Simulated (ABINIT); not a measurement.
A run of ABINIT 10.8.3 (patched build) is set up as follows.

The input run.abi:

```
# Pseudopotentials
pp_dirpath "./"
pseudos "Pt.upf, Te.upf"

# Structure
acell 6.7258948546 6.7258948546 6.7258948546
rprim
     1.0000000000     0.0000000000     0.0000000000
     0.0000000000     1.0000000000     0.0000000000
     0.0000000000     0.0000000000     1.0000000000
ntypat 2
znucl 78 52
natom 2
typat 1 2
xred
     0.0000000000     0.0000000000     0.0000000000
     0.5000000000     0.5000000000     0.5000000000

# Plane-wave basis
ecut 35.0

# k points
kptopt 1
ngkpt 6 6 6
nshiftk 1
shiftk 0.0 0.0 0.0

# Exchange and correlation
ixc 11

# Bands and occupations
nband 21
occopt 3
tsmear 0.05 eV

# SCF cycle
nstep 100
tolvrs 1.0e-10

# Output
iomode 3
prtwf 0
prtden 0
prteig 0
prtebands 0
enunit 2
prtvol 2
```

Potentials or basis: PseudoDojo NC SR PBE v0.4.1 standard.

Command:

```console
$ mpirun --bind-to none -np 4 abinit run.abi > log 2>&1
```

(1) Predict the band gap on the k mesh.

Answers

(1) none (metal or under the smearing width).

The PBE single point behind this (2 atoms in its input) needed 12 s (wall time) on 4 MPI ranks of Arm Neoverse V1. The host was shared with other jobs, which can slow a run.
